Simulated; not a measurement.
Input

```yaml
crystal:
  lattice:
    - [0.0, 3.058847267, 3.058847267]
    - [3.058847267, 0.0, 3.058847267]
    - [3.058847267, 3.058847267, 0.0]
  atoms:
    - { symbol: Ti, position: [0.125, 0.125, 0.125], spin: 1.944 }
    - { symbol: Ti, position: [0.875, 0.875, 0.875], spin: 1.944 }
hamiltonian:
  xc: r2scan
  pseudopotentials:
    kind: paw
    paw:
      Ti: "pseudopotentials/Ti.paw"
basis:
  ecutwfc: 500
  fft_grid_basis: typed
kpoints:
  mp_grid: { grid: [15, 15, 15], shift: [0, 0, 0] }
magnetization:
  spin_polarized: true
scf:
  occupations: { method: fermi_dirac, width: 0.05 }
```

Terminal output

```
Engine: dft, aarch64-unknown-linux-gnu
Pseudopotentials: kind: paw
Pseudopotential: Ti, paw, valence charge 12, recommended cutoff 500 eV (meta_gga) 
Functional definition: r2SCAN
  parameter k0 = 0.174
  parameter k1 = 0.065
  parameter a1 = 4.9479
  exchange = r2scan_x(k0 = k0, k1 = k1, a1 = a1)
  correlation = r2scan_c
Crystal: 2 atoms, lattice volume = 57.240 Å³
Basis set: ecut = 500 eV, 1459 PW (Γ), exchange–correlation on 128×128×128 points (64 copies of the dense FFT grid, shifted against one another)
Bands: 18, of which v1, the nominal top of the filled ones, is band 12 counted from 1 (11 counted from 0)
Symmetry: 48 space group operations
Space group: Fd-3m (ITA 227), of the structure as read, at distance tolerance 3.9e-5 Å
Magnetic group: BNS 227.128 (UNI 1630), of the structure as read, at distance tolerance 3.9e-5 Å
k-points: 120 of 3375
Non-local potential: Ti, projectors of the file, l = 0: 3, l = 1: 2, l = 2: 3, l = 3: 1
PAW form: soft (Blöchl's): semilocal exchange-correlation on the pseudo side does not see the compensation charge
PAW frozen core: Ti, regenerated for the run's functional (the file was generated under x = pbe(κ = 0.804, μ = 0.2195149727645171), c = pbe(β = 0.06672455060314922))
PAW one-centre angular grid: Ti, 590 points (default); XC on 160 Gauss nodes
Initial density: superposition of atomic densities (chi_scale 0.1, normalization cell)
Starting moments: Σ|m| = 3.888 μB on 2 of 2 sites
Initial wavefunctions: pseudopotential atomic-orbital guess
Functional: x = r2scan, c = r2scan; τ floored in thin density (d = 2e-4 eV/Å³)
iter 1 solved again at ethr=3.73e-4 eV; its pass at ethr=3.10e-3 eV (dr2=8.95e-2 eV) is discarded
SCF iter   1: F=—  HF=-5003.535281 eV  |F-HF|=—  |Δ(HF+E_count)|=         —  Δρ=2.38e-2 (↑2.38e-2 ↓8.95e-3)  dr2=1.19e-1  dr2_τ=4.72e-3  dr2_m=1.21e-1  M=4.409 μB ∫|m|=4.409 μB  β_m=1.00  ethr=3.73e-4  ⟨swp⟩=2.9  Hψ=25762  notcnv=0
Mixer restart at iter 1: flushing history
eigensolver tolerance schedule calibrated: the retry pair's looser diagonalisation under-reported the residual by θ = 0.25 (0.27/decade); ethr = c·dr2/N_el runs at the constant in force after the calibration composes with the one it found (an armed cap, an earlier calibration), c = 1.3e-2
spin=Collinear: Kerker preconditioning applied to the charge; magnetization (m = ρ↑ − ρ↓) channel mixes plain (no charge-response kernel on spin).
SCF iter   2: F=—  HF=-5003.632755 eV  |F-HF|=—  |Δ(HF+E_count)|=         —  Δρ=1.58e-2 (↑1.58e-2 ↓6.91e-3)  dr2=9.55e-2  dr2_τ=2.66e-3  dr2_m=2.72e-2  M=4.520 μB ∫|m|=4.551 μB  β_m=1.00  ethr=6.70e-5  ⟨swp⟩=3.6  Hψ=12908  notcnv=0  defer=77
Mixer restart at iter 2: flushing history
SCF iter   3: F=—  HF=-5004.795922 eV  |F-HF|=—  |Δ(HF+E_count)|=    1.16e0  Δρ=1.43e-2 (↑1.43e-2 ↓5.42e-3)  dr2=1.57e-1  dr2_τ=3.16e-3  dr2_m=3.86e-2  M=5.050 μB ∫|m|=5.077 μB  β_m=1.00  ethr=2.81e-5  ⟨swp⟩=2.9  Hψ=10516  notcnv=0  defer=142
SCF iter   4: F=—  HF=-5004.882048 eV  |F-HF|=—  |Δ(HF+E_count)|=   8.61e-2  Δρ=7.42e-3 (↑7.42e-3 ↓4.30e-3)  dr2=1.06e-1  dr2_τ=6.15e-4  dr2_m=5.20e-3  M=5.305 μB ∫|m|=5.327 μB  β_m=1.00  ethr=2.81e-5  ⟨swp⟩=2.5  Hψ=8866  notcnv=0  defer=147  κ⁻¹=1.0e0(r=1)
SCF iter   5: F=—  HF=-5004.922749 eV  |F-HF|=—  |Δ(HF+E_count)|=   4.07e-2  Δρ=3.70e-3 (↑3.00e-3 ↓3.70e-3)  dr2=4.31e-2  dr2_τ=1.74e-4  dr2_m=3.20e-4  M=5.578 μB ∫|m|=5.595 μB  β_m=1.00  ethr=2.81e-5  ⟨swp⟩=2.6  Hψ=9438  notcnv=0  defer=148  κ⁻¹=9.5e-2(r=2)
SCF iter   6: F=—  HF=-5004.913994 eV  |F-HF|=—  |Δ(HF+E_count)|=   8.76e-3  Δρ=2.24e-3 (↑2.22e-3 ↓2.24e-3)  dr2=7.50e-3  dr2_τ=1.21e-4  dr2_m=7.84e-4  M=5.654 μB ∫|m|=5.671 μB  β_m=1.00  ethr=2.42e-5  ⟨swp⟩=2.5  Hψ=9273  notcnv=0  defer=152  κ⁻¹=9.5e-3(r=3)
SCF iter   7: F=—  HF=-5004.922267 eV  |F-HF|=—  |Δ(HF+E_count)|=   8.27e-3  Δρ=9.47e-4 (↑7.32e-4 ↓9.47e-4)  dr2=7.36e-4  dr2_τ=2.78e-5  dr2_m=1.88e-4  M=5.476 μB ∫|m|=5.499 μB  β_m=1.00  ethr=4.21e-6  ⟨swp⟩=2.5  Hψ=9012  notcnv=0  defer=155  κ⁻¹=1.6e-3(r=4)
SCF iter   8: F=—  HF=-5004.923375 eV  |F-HF|=—  |Δ(HF+E_count)|=   1.11e-3  Δρ=4.80e-4 (↑3.46e-4 ↓4.80e-4)  dr2=2.25e-4  dr2_τ=4.98e-6  dr2_m=3.33e-5  M=5.495 μB ∫|m|=5.518 μB  β_m=1.00  ethr=4.13e-7  ⟨swp⟩=2.5  Hψ=8249  notcnv=0  defer=155  κ⁻¹=8.1e-4(r=5)
SCF iter   9: F=—  HF=-5004.923537 eV  |F-HF|=—  |Δ(HF+E_count)|=   1.62e-4  Δρ=2.00e-4 (↑1.99e-4 ↓2.00e-4)  dr2=4.51e-5  dr2_τ=1.28e-6  dr2_m=4.78e-7  M=5.516 μB ∫|m|=5.538 μB  β_m=1.00  ethr=1.26e-7  ⟨swp⟩=2.8  Hψ=7579  notcnv=0  defer=155  κ⁻¹=1.0e-4(r=6)
SCF iter  10: F=—  HF=-5004.923518 eV  |F-HF|=—  |Δ(HF+E_count)|=   1.84e-5  Δρ=1.09e-4 (↑7.73e-5 ↓1.09e-4)  dr2=1.02e-5  dr2_τ=3.08e-7  dr2_m=1.71e-6  M=5.519 μB ∫|m|=5.540 μB  β_m=1.00  ethr=2.53e-8  ⟨swp⟩=2.5  Hψ=7410  notcnv=0  defer=155  κ⁻¹=2.6e-5(r=7)
SCF iter  11: F=—  HF=-5004.923559 eV  |F-HF|=—  |Δ(HF+E_count)|=   4.05e-5  Δρ=3.44e-5 (↑2.42e-5 ↓3.44e-5)  dr2=9.19e-7  dr2_τ=3.87e-8  dr2_m=8.72e-8  M=5.512 μB ∫|m|=5.533 μB  β_m=1.00  ethr=5.70e-9  ⟨swp⟩=2.8  Hψ=7605  notcnv=0  defer=155  κ⁻¹=9.9e-6(r=8)
SCF iter  12: F=—  HF=-5004.923561 eV  |F-HF|=—  |Δ(HF+E_count)|=   2.45e-6  Δρ=2.01e-5 (↑2.01e-5 ↓1.76e-5)  dr2=4.00e-7  dr2_τ=2.04e-8  dr2_m=7.54e-9  M=5.511 μB ∫|m|=5.533 μB  β_m=1.00  ethr=5.15e-10  ⟨swp⟩=2.6  Hψ=7444  notcnv=0  defer=155  κ⁻¹=1.4e-6(r=8)
SCF iter  13: F=—  HF=-5004.923562 eV  |F-HF|=—  |Δ(HF+E_count)|=   2.27e-7  Δρ=5.98e-6 (↑5.98e-6 ↓5.22e-6)  dr2=2.73e-8  dr2_τ=6.82e-10  dr2_m=4.41e-9  M=5.511 μB ∫|m|=5.533 μB  β_m=1.00  ethr=2.25e-10  ⟨swp⟩=2.5  Hψ=7425  notcnv=0  defer=155  κ⁻¹=5.5e-7(r=8)
SCF iter  14: F=—  HF=-5004.923562 eV  |F-HF|=—  |Δ(HF+E_count)|=   2.25e-8  Δρ=4.87e-6 (↑4.87e-6 ↓3.28e-6)  dr2=1.56e-8  dr2_τ=8.85e-10  dr2_m=1.06e-9  M=5.511 μB ∫|m|=5.533 μB  β_m=1.00  ethr=1.53e-11  ⟨swp⟩=2.9  Hψ=7663  notcnv=0  defer=155  κ⁻¹=6.7e-7(r=8)
SCF iter  15: F=—  HF=-5004.923562 eV  |F-HF|=—  |Δ(HF+E_count)|=   3.97e-7  Δρ=2.24e-6 (↑2.24e-6 ↓1.31e-6)  dr2=4.56e-9  dr2_τ=1.77e-10  dr2_m=3.33e-10  M=5.511 μB ∫|m|=5.533 μB  β_m=1.00  ethr=8.74e-12  ⟨swp⟩=2.4  Hψ=7391  notcnv=0  defer=155  κ⁻¹=2.7e-6(r=8)
SCF iter  16: F=-5004.923562 eV  HF=-5004.923562 eV  |F-HF|=5.90e-9  |Δ(HF+E_count)|=   4.03e-8  Δρ=1.01e-6 (↑1.01e-6 ↓9.01e-7)  dr2=5.87e-10  dr2_τ=2.68e-11  dr2_m=1.57e-10  M=5.511 μB ∫|m|=5.533 μB  ethr=2.56e-12  ⟨swp⟩=1.0  Hψ=13392  notcnv=0
SCF 1 converged in 16 iterations: F = -5004.923562 eV  dr2 = 5.87e-10
this state was not tested for a lower state beside it, because the mixer in use, unlike msr1, does not test its closes by its own steps (another_mixer; see scf.mixing.algorithm and scf.lower_state_search)
SCF converged after 16 iterations
Magnetization: 5.5111 μB (14.7555 up, 9.2445 down)
Absolute magnetization: 5.5328 μB (∫|ρ↑−ρ↓|, with the PAW one-centre terms)
Spin contamination: 0.0352 ħ² per cell (⟨S²⟩ above its minimum at these occupations)
Per-site moments (μB) at R_I (Å): [(1.9457695639202175, 1.092728768801423), (1.9457695639202175, 1.092728768801423)]
Free energy (F): -5004.923562 eV
Harris-Foulkes:  -5004.923562 eV  (|F-HF|=5.90e-9)
Internal energy: -5004.907178 eV  (E = F + TS)
E sigma→0 (E₀):  -5004.915370 eV
Entropy (-TS):   -0.016384 eV (-8.192 meV/atom)
Fermi energy:    6.735432 eV
--- Per-component energies (eV) ---
  E_band       = -490.335025
  E_kinetic    = 546.147971
  E_local      = -2445.603137  (includes V_loc(G=0)·N_el)
  E_nonlocal   = 23.948913
  E_hartree    = 998.881643
  E_xc         = -183.157381
  E_vxc        = -264.138868  (∫ρ·V_xc dr)
  E_paw        = -2118.801663  (= ΣΔE_a)
  E_vpaw       = -368.432826  (= ΣTr[D̂ρ^β])
  E_aug_tail   = 0.000185  (compensation charges beyond the density's cutoff)
  E_vtau       = 19.978989  (kinetic-family band-sum trace: ∫τ·v_τ [+ j·A + Jᵃ·Aᵃ] dr)
  E_ewald      = -1825.816794
  E_core_change = -0.506914  (= ΣΔE_core)
  E_smearing   = -0.016384  (= −TS)
  E_closure    = 0.000000  (closes the sum)
  Σ components = -5004.923562   (vs F -5004.923562, Δ=0.00e0)
```

A run of the calculation behind this (2 atoms in its input) needed 60 s (wall time) on 2 threads of AMD EPYC 7571, with a peak memory of 0.68 GiB. The command was `dft run input.yaml --threads 2 --pin off --max-ram 6144MiB --backend cpu --events-out ev --progress --plain --runs-dir out`. The host was shared, so the time is rough. The program was a development build.
